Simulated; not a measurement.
All numbers below come from DFT PBE, scalar-relativistic, plane waves, PAW. Settings: cutoff 420 eV, Γ-centred meshes spaced at most about 0.3 Å⁻¹, and about 0.25 Å⁻¹ or finer for metals (2π included), Gaussian smearing. No spin polarisation.

These are static total energies at zero pressure.

Question: Which of these relaxed structures of Sc2Al3As3 is the lowest in energy?
A.

```
CELL_PARAMETERS angstrom
3.69745 0.00000 0.00000
0.00000 3.88030 0.00000
0.00000 0.00000 10.37381
ATOMIC_POSITIONS crystal
Sc 0.00000 0.00000 0.28163
Sc 0.00000 0.00000 0.71837
Al 0.50000 0.00000 0.00000
Al 0.00000 0.50000 0.50000
Al 0.00000 0.50000 0.00000
As 0.50000 0.50000 0.20048
As 0.50000 0.50000 0.79952
As 0.50000 0.00000 0.50000
```

B.

```
CELL_PARAMETERS angstrom
3.76829 0.00000 0.00000
-1.88415 3.26344 0.00000
0.00000 0.00000 13.12878
ATOMIC_POSITIONS crystal
Sc 0.33333 0.66667 0.12034
Sc 0.66667 0.33333 0.87966
Al 0.66667 0.33333 0.64142
Al 0.00000 0.00000 0.50000
Al 0.33333 0.66667 0.35858
As 0.66667 0.33333 0.25340
As 0.33333 0.66667 0.74660
As 0.00000 0.00000 0.00000
```

C.

```
CELL_PARAMETERS angstrom
3.82333 0.00000 0.00000
0.00000 3.82333 0.00000
0.00000 0.00000 9.95088
ATOMIC_POSITIONS crystal
Sc 0.50000 0.00000 0.76502
Sc 0.00000 0.50000 0.23498
Al 0.00000 0.00000 0.50000
Al 0.00000 0.00000 0.00000
Al 0.50000 0.50000 0.50000
As 0.00000 0.50000 0.72624
As 0.50000 0.00000 0.27376
As 0.50000 0.50000 0.00000
```

Answer: B. The next of these, C, lies 124 meV/atom higher. Forms: B P-3m1; C P-4m2; A Pmmm. Counting As atoms around Al and Sc (those within 1.25 times the shortest such distance or 1.15 times the sum of covalent radii, 1.27 where that leaves under three; a plus sign parts nearer from farther groups; the shortest distance is added where it exceeds 1.18 times the sum of covalent radii; a slash parts the counts of unlike sites): B has Sc 6, Al 3/6 from 3.9 Å; C has Sc 4+2, Al 4 from 3.0 Å/4+4; A has Sc 6, Al 4/4 from 2.8 Å. All come from invented guesses.

For metals, differences of a few meV/atom aren't resolved. Cells relaxed within their symmetry can be saddle points. Some types were kept out of the candidates beforehand, so the set may lack a known form.
